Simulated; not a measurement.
Runs of the program on TiI2. Symmetry: Fm-3m, No. 225, cubic system. Conventional cell: a = 7.334 Å, b = 7.334 Å, c = 7.334 Å, α = 90.00°, β = 90.00°, γ = 90.00°. Ti (site symmetry m-3m) is surrounded by 8 I at 3.18 Å. Around I (site symmetry -43m) lie 4 Ti at 3.18 Å. The cell comes from a database or a generator and needn't be the stable form of this composition.

```csv
task,level,cell,k mesh,points for each segment of the path,gap on the mesh (eV),pressure (GPa),relaxed volume (Å³/atom)
relaxation of cell and atoms,PBE+D4,relaxed,6 × 6 × 6,-,none,0.0,28.81
band structure,PBE,as given,5 × 5 × 5,14,none,-2.8,-
relaxation of cell and atoms,PBE,relaxed,6 × 6 × 6,-,none,0.0,(a)
relaxation of cell and atoms,PBE+D3(BJ),relaxed,6 × 6 × 6,-,none,0.0,28.48
```

Alike in all rows: potentials or basis built-in PAW; no spin polarisation; cutoff (eV) 420; smearing fermi-dirac 0.05 eV.

Fill in the values left out.

(a) 30.11.

Caveats: semilocal functionals often make such compounds metallic where correlation or magnetic order opens a gap, which also shifts bond lengths; the plane-wave basis is chosen anew once the cell has moved, so the energies of steps on either side of that aren't comparable (some runs); pairwise dispersion overbinds metals, which lowers pressure and volume (some runs); spin-orbit coupling is left out, which moves the levels of the heavy elements (some runs).

A k mesh can miss the band edges, and the runs leave out spin-orbit coupling on I.

A gap of «none» marks a metal or a gap under the smearing width.

Wall-clock times with 3 atoms in the input: PBE band structure, 5 s; PBE cell relaxation, 7.1 s; PBE+D4 cell relaxation, 7.6 s; PBE+D3(BJ) cell relaxation, 7.6 s. They ran on 2 threads of Arm Neoverse V2. Launch command: `dft run input.yaml --threads 2 --pin off --max-ram 5632MiB --backend cpu --events-out ev --progress --plain --runs-dir out`. Each time covers all that its run computed. The hosts were shared, so the times are rough. The program was a development build.
